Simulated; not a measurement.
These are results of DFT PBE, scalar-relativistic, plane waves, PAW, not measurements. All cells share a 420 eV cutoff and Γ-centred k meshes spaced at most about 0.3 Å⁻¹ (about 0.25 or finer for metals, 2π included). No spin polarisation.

Each guess is relaxed in cell and atoms at zero pressure, on a coarse mesh first where it starts far from rest and then on a converged one. The steps can't lower the symmetry of the start, but it can rise. Energies are static (0 K, no zero-point motion).

Two unrelaxed guesses for Zr2Al3N:

A.

Space group P-3m1 (No. 164). a = 5.107 Å, b = 5.107 Å, c = 4.232 Å, α = 90.00°, β = 90.00°, γ = 120.00°
```
atom  site  symmetry       x       y       z
  Zr    2d       3m. 0.6667  0.3333  0.3121
  Al    3e     .2/m. 0.5000  0.0000  0.0000
   N    1b      -3m. 0.0000  0.0000  0.5000
```

B.

Space group P6mm (No. 183). a = 4.381 Å, b = 4.381 Å, c = 5.927 Å, α = 90.00°, β = 90.00°, γ = 120.00°
```csv
atom,site,symmetry,x,y,z
Zr,2b,3m.,0.3333,0.6667,0.7280
Al,2b,3m.,0.3333,0.6667,0.2050
Al,1a,6mm,0.0000,0.0000,0.8384
N,1a,6mm,0.0000,0.0000,0.5377
```

Problem. Where do they end, and which end is lower?

Solution. B ends lower, by 0.33 eV/atom. A: P-3m1 at 15.9 Å³/atom → P6/mmm at 19.4 Å³/atom; B: P6mm at 16.4 Å³/atom → P6mm at 17.5 Å³/atom. Counting Al or Zr atoms around N (for each partner element, those within 1.25 times its shortest distance or 1.15 times the sum of covalent radii, where it is the nearest in units of that sum or under 1.3; the shortest distance is added where it is long for a bond), the end of A has N 6 from 3.0 Å and the end of B has N 7. End of A. Conventional cell: a = 5.119 Å, c = 5.129 Å. Around Zr lie 3 N at 2.96 Å, 3 Zr at 2.96 Å and 6 Al at 2.96 Å; Al is surrounded by 4 Al at 2.56 Å and 4 Zr at 2.96 Å; around N lie 6 Zr at 2.96 Å. End of B. Conventional cell: a = 4.569 Å, c = 5.813 Å. Around Zr lie 3 Zr at 2.64 Å, 3 N at 2.64 Å, 1 Al at 2.82 Å, 1 Al at 3.00 Å and 3 Al at 3.26 Å; Al on a site of symmetry 3m is surrounded by 3 Al at 2.64 Å, 1 Zr at 2.82 Å, 3 Al at 2.85 Å and 1 Zr at 3.00 Å; N has 1 Al at 1.87 Å and 6 Zr at 2.64 Å; 1 more site not described.

Ends held by symmetry can be saddle points. Neither end is the lowest form computed: that has space group Cmmm (No. 65) and lies 0.51 eV/atom below the better end. Even the lowest of the cells shown lies +0.34 eV/atom against the elements. Some structure types and database cells were kept out of the candidates from the start, so a known form may be missing.
